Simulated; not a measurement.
## Cu started on a N site next to N started in the widest void in zincblende AlN, 65 atoms, charge 0

These are results of an electronic-structure code, DFT, PBEsol, PAW, plane waves, not measurements.

Command:

```sh
dft run in.yaml --threads 8 --pin off --max-ram 118750MiB --runs-dir r --events-out ev --progress --plain --backend cuda --devices 0,
```

The input less its lattice and atoms (starting moments on atoms near the defect: 1 μB in all):

```yaml
crystal:
  symmetry: { detect: false }
kpoints:
  mp_grid: { grid: [1, 1, 1], shift: [0.25, 0.25, 0.25] }
hamiltonian:
  xc: pbesol
magnetization:
  spin_polarized: true
scf:
  occupations: { method: fermi_dirac, width: 0.01 }
relax:
  f_tol: 0.03
  max_steps: 80
  escape_saddle: false
  adjacent_minimum: "off"
output:
  forces: true
  eigenvalues: true
  populations: true
```

Start:

```xyz
65
Lattice="8.7554 0.0000 0.0000 0.0000 8.7554 0.0000 0.0000 0.0000 8.7554" Properties=species:S:1:pos:R:3 pbc="T T T"
Al    0.0121    0.0034    0.0058
Al    8.7314    8.7253    4.3525
Al    0.0093    4.3831    8.7211
Al    8.7142    4.3684    4.3707
Al    4.3418    8.7404    8.7510
Al    4.3850    0.0224    4.3505
Al    4.3842    4.3874    0.0217
Al    4.3789    4.3855    4.3893
Al    2.2020    2.1753    0.0134
Al    2.2199    2.1698    4.3512
Al    2.2086    6.5713    0.0031
Al    2.1748    6.5401    4.3779
Al    6.5824    2.1947    8.7399
Al    6.5637    2.1798    4.3739
Al    6.5358    6.5697    0.0187
Al    6.5573    6.5744    4.3600
Al    2.1821    8.7391    2.2206
Al    2.2009    8.7434    6.5720
Al    2.1725    4.3448    2.1751
Al    2.2019    4.3727    6.5840
Al    6.5620    8.7296    2.1616
Al    6.5952    8.7394    6.5837
Al    6.5790    4.3901    2.1998
Al    6.5927    4.3892    6.5549
Al    8.7471    2.1802    2.2064
Al    0.0147    2.1846    6.5643
Al    0.0065    6.5328    2.1841
Al    8.7364    6.5579    6.6013
Al    4.3852    2.2045    2.1830
Al    4.3836    2.1753    6.5421
Al    4.3525    6.5516    2.1649
Al    4.3498    6.5731    6.5878
N     1.0744    1.0725    1.0989
N     1.0910    1.1198    5.4737
N     1.0575    5.4533    1.0975
N     1.1264    5.4616    5.4806
N     5.4832    1.0928    1.0697
N     5.5073    1.0813    5.4597
N     5.4427    5.4765    1.0904
N     3.2823    3.2492    1.1047
N     3.2803    3.2874    5.4975
N     3.2888    7.6889    1.0764
N     3.2818    7.6762    5.4539
N     7.6559    3.2814    1.1314
N     7.6647    3.2709    5.4402
N     7.6515    7.6213    1.1016
N     7.6376    7.6085    5.4415
N     3.2708    1.1127    3.2958
N     3.2573    1.0881    7.6626
N     3.2943    5.4476    3.3112
N     3.2742    5.4737    7.6543
N     7.6425    1.0870    3.2854
N     7.6804    1.0811    7.6609
N     7.6770    5.4553    3.2609
N     7.6956    5.4525    7.6885
N     1.0791    3.2892    3.2394
N     1.0914    3.3292    7.6776
N     1.0815    7.6338    3.2717
N     1.0868    7.7019    7.6529
N     5.4841    3.2796    3.2900
N     5.4593    3.2847    7.6357
N     5.4740    7.6664    3.2354
N     5.4827    7.6341    7.6467
N     5.4620    5.4664    3.3058
Cu    5.4628    5.4579    5.4417
```

Steps:

```
 step  energy less the first (eV)  largest force component (eV/Å)
start                       0.000                           6.073
    1                      -5.903                           5.236
    2                      -8.461                           1.618
    3                      -8.736                           0.598
    4                      -8.763                           0.920
    5                      -8.934                           0.888
    6                      -9.204                           0.406
    7                      -9.263                           0.218
    8                      -9.266                           0.607
    9                      -9.289                           0.549
   10                      -9.386                           0.414
   11                      -9.628                           0.778
   12                     -10.075                           1.213
   13                     -10.706                           1.319
   14                     -11.478                           1.208
   15                     -12.058                           0.686
   16                     -12.598                           0.798
   17                     -12.914                           0.304
   18                     -12.937                           0.088
   19                     -12.942                           0.070
   20                     -12.943                           0.024
```

A structure on the way, about -8.46 eV from the start:

```
Al N Cu
1.0
     8.75544    0.00000    0.00000
     0.00000    8.75544    0.00000
     0.00000    0.00000    8.75544
Al N Cu
32 32 1
Direct
  0.00111 0.00055 0.99965
  0.00205 0.00164 0.49748
  0.00223 0.49838 0.00221
  0.00485 0.49770 0.49964
  0.49787 0.00115 0.00301
  0.49949 0.00409 0.49987
  0.49970 0.49856 0.99817
  0.47536 0.47931 0.47142
  0.24965 0.24809 0.99983
  0.24730 0.24576 0.49740
  0.24820 0.75132 0.00302
  0.24363 0.74899 0.50008
  0.75150 0.24826 0.00245
  0.75076 0.24441 0.50009
  0.75031 0.75101 0.99881
  0.77225 0.76941 0.47160
  0.24994 0.99908 0.24942
  0.24825 0.00076 0.75062
  0.24126 0.49530 0.24451
  0.24774 0.49841 0.75077
  0.75240 0.00563 0.24409
  0.75040 0.00092 0.75065
  0.74541 0.50635 0.25624
  0.76508 0.48661 0.77329
  0.99822 0.25007 0.24865
  0.00208 0.24754 0.75048
  0.00790 0.75133 0.24427
  0.00151 0.74948 0.75104
  0.49804 0.24359 0.24462
  0.49978 0.24803 0.74985
  0.50499 0.74227 0.25481
  0.48513 0.76339 0.77386
  0.12429 0.12420 0.12460
  0.12445 0.12494 0.62502
  0.12540 0.62475 0.12076
  0.12534 0.62416 0.62775
  0.62505 0.12473 0.12069
  0.62534 0.12439 0.62706
  0.62409 0.62498 0.11021
  0.37381 0.37253 0.12368
  0.37022 0.37019 0.62572
  0.37742 0.87307 0.12694
  0.37361 0.87568 0.62469
  0.87182 0.37713 0.12766
  0.87659 0.37371 0.62419
  0.87617 0.87523 0.12379
  0.87857 0.87720 0.62426
  0.37211 0.12457 0.37502
  0.37360 0.12372 0.87502
  0.35032 0.62400 0.36814
  0.36677 0.62286 0.87977
  0.87761 0.12439 0.37454
  0.87613 0.12488 0.87484
  0.89937 0.62304 0.36839
  0.88371 0.62644 0.88047
  0.12451 0.37014 0.37329
  0.12397 0.37400 0.87617
  0.12532 0.87773 0.37412
  0.12522 0.87654 0.87484
  0.62513 0.35371 0.37017
  0.62345 0.36752 0.87830
  0.62416 0.89566 0.36867
  0.62674 0.88142 0.87906
  0.62466 0.62410 0.40754
  0.62407 0.62320 0.61699
```

End:

```
Al N Cu
1.0
     8.75544    0.00000    0.00000
     0.00000    8.75544    0.00000
     0.00000    0.00000    8.75544
Al N Cu
32 32 1
Direct
  0.00098 0.00050 0.99406
  0.00110 0.00062 0.49227
  0.00112 0.50054 0.99596
  0.00090 0.50051 0.49044
  0.50101 0.00066 0.99598
  0.50099 0.00040 0.49045
  0.50138 0.50090 0.00945
  0.50055 0.50008 0.47756
  0.25147 0.25099 0.99379
  0.24963 0.24915 0.49035
  0.24970 0.75467 0.99580
  0.25128 0.75269 0.49207
  0.75515 0.24923 0.99579
  0.75319 0.25078 0.49206
  0.75319 0.75271 0.99388
  0.75513 0.75466 0.49027
  0.25135 0.00051 0.24445
  0.24945 0.00043 0.74445
  0.24943 0.50042 0.24443
  0.23662 0.50060 0.74422
  0.75313 0.00042 0.24434
  0.75514 0.00023 0.74457
  0.75520 0.50038 0.24477
  0.76832 0.49981 0.74510
  0.00100 0.25086 0.24444
  0.00088 0.24897 0.74445
  0.00090 0.75265 0.24435
  0.00075 0.75467 0.74456
  0.50090 0.24894 0.24445
  0.50111 0.23614 0.74421
  0.50087 0.75472 0.24476
  0.50026 0.76784 0.74512
  0.12659 0.12609 0.11911
  0.12627 0.12581 0.61857
  0.12630 0.62677 0.11946
  0.12381 0.62814 0.61717
  0.62725 0.12584 0.11946
  0.62864 0.12330 0.61717
  0.62879 0.62830 0.12231
  0.37489 0.37440 0.12192
  0.37270 0.37222 0.61496
  0.37643 0.87707 0.11970
  0.37462 0.87936 0.61690
  0.87755 0.37595 0.11970
  0.87983 0.37416 0.61687
  0.87702 0.87653 0.11916
  0.87762 0.87714 0.61847
  0.37640 0.12565 0.36840
  0.37496 0.12346 0.87072
  0.37475 0.62818 0.36598
  0.37304 0.63056 0.87346
  0.87711 0.12599 0.36859
  0.87742 0.12568 0.86943
  0.87763 0.62675 0.36830
  0.87992 0.62822 0.87103
  0.12614 0.37592 0.36839
  0.12392 0.37446 0.87072
  0.12648 0.87661 0.36860
  0.12616 0.87695 0.86943
  0.62867 0.37427 0.36600
  0.63106 0.37258 0.87345
  0.62724 0.87716 0.36828
  0.62868 0.87943 0.87105
  0.63138 0.63101 0.61469
  0.50206 0.50154 0.74395
```

The run converged.

Time: 30 s of wall time on one NVIDIA GB300 with 8 processor threads, on a host shared with other runs; peak host memory 1.9 GiB.

(1) How much energy did the relaxation gain, and which atom moved most?

The moment started at 1 μB and ended at 1.0 μB; no other spin state is shown. The one k point has no symmetry partners, which can distort the end along one axis.

## Answers

(1) 12.94 eV in 20 steps, from a start with small random displacements (neighbours that lie too close to an added atom are first pushed off); atom 64 (N) moved 2.08 Å, the median atom 0.07 Å (drift of the whole cell removed).
